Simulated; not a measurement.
Computed with DFT PBE, scalar-relativistic, plane waves, PAW. All cells share a 420 eV cutoff and Γ-centred k meshes spaced at most about 0.3 Å⁻¹ (about 0.25 or finer for metals, 2π included). Collinear spin in cells that started with moments and kept them past the coarse steps, no spin elsewhere.

Each of these unrelaxed guesses is relaxed in cell and atoms within its symmetry. A guess keeps its type if space group and coordination stay and the shape of the cell changes little (axis ratios within about 15 %, angles within 6°); the volume may change.

1. La3YO6

```
La Y O
1.0
     3.05165    1.76187    5.30286
    -3.05165    1.76187    5.30286
     0.00000   -3.52374    5.30286
La Y O
3 1 6
Direct
  0.64170 0.64170 0.64170
  0.85830 0.85830 0.85830
  0.35830 0.35830 0.35830
  0.14170 0.14170 0.14170
  0.75000 0.45717 0.04283
  0.54283 0.95717 0.25000
  0.95717 0.25000 0.54283
  0.04283 0.75000 0.45717
  0.45717 0.04283 0.75000
  0.25000 0.54283 0.95717
```

2. Zr2NbC3

```
Zr Nb C
1.0
     2.44188   -4.39464    0.00000
     2.44188    4.39464    0.00000
     0.00000    0.00000    4.03035
Zr Nb C
2 1 3
Cartesian
  1.2209 -2.1973 2.0152
  1.2209 2.1973 2.0152
  0.0000 0.0000 0.0000
  2.4419 -1.5641 0.0000
  2.4419 1.5641 0.0000
  2.4419 0.0000 2.0152
```

3. BeSe5

```
Be Se
1.0
     3.01468    1.74053    5.67727
    -3.01468    1.74053    5.67727
     0.00000   -3.48105    5.67727
Be Se
1 5
Direct
  0.50000 0.50000 0.50000
  0.66591 0.33409 0.00000
  0.16713 0.16713 0.16713
  0.00000 0.66591 0.33409
  0.33409 0.00000 0.66591
  0.83287 0.83287 0.83287
```

4. RuCl (collinear spin from parallel moments)

```
Ru Cl
1.0
     0.00000    2.80369    2.80369
     2.80369    0.00000    2.80369
     2.80369    2.80369    0.00000
Ru Cl
1 1
Direct
  0.00000 0.00000 0.00000
  0.50000 0.50000 0.50000
```

Task: Which keep their type?

Result: Guesses 1 and 4 keep their type. Symmetry leaves only the cell edge free in guess 4, so these can't change.

```tsv
guess	kept	start group	end group	V start (Å³/atom)	V end	b/a and c/a, end over start	nearest neighbours start	nearest neighbours end
1	yes	R3	R3	17.1	17.0	1.00, 0.98	La 6, O 4, Y 6	La 6, O 4, Y 6
2	no	Cmmm	Cmmm	14.4	13.6	0.60, 0.60	C 8, Nb 18, Zr 8	C 3/8, Nb 2, Zr 6
3	no	R32	R-3m	29.8	21.2	-	Be 12, Se 12	Be 6, Se 4
4	yes	Fm-3m	Fm-3m	22.0	16.4	1.00, 1.00	Cl 6, Ru 6	Cl 6, Ru 6
```

Neighbours count within 15 % of an atom's shortest distance; end groups are read at 0.02 Å (0.05 Å in metals).

A magnetic state wasn't ruled out in cells without spin, among them BeSe5 R-3m. Another magnetic order may lie lower. Cells relaxed within their symmetry can be saddle points.

In counts of neighbours, a slash parts the counts of unlike sites.

Cost: 4 of the runs behind this (PBE cell relaxation; inputs of 2 to 10 atoms) needed 21 s to 1.8 min of wall time each, on 1 to 4 threads of various Arm Neoverse and Intel Xeon processors. Launch command of the longest: `dft run input.yaml --threads 1 --pin off --max-ram 2560MiB --backend cpu --events-out ev --progress --plain --runs-dir out`. The hosts were shared, so the times are rough. The program was a development build.
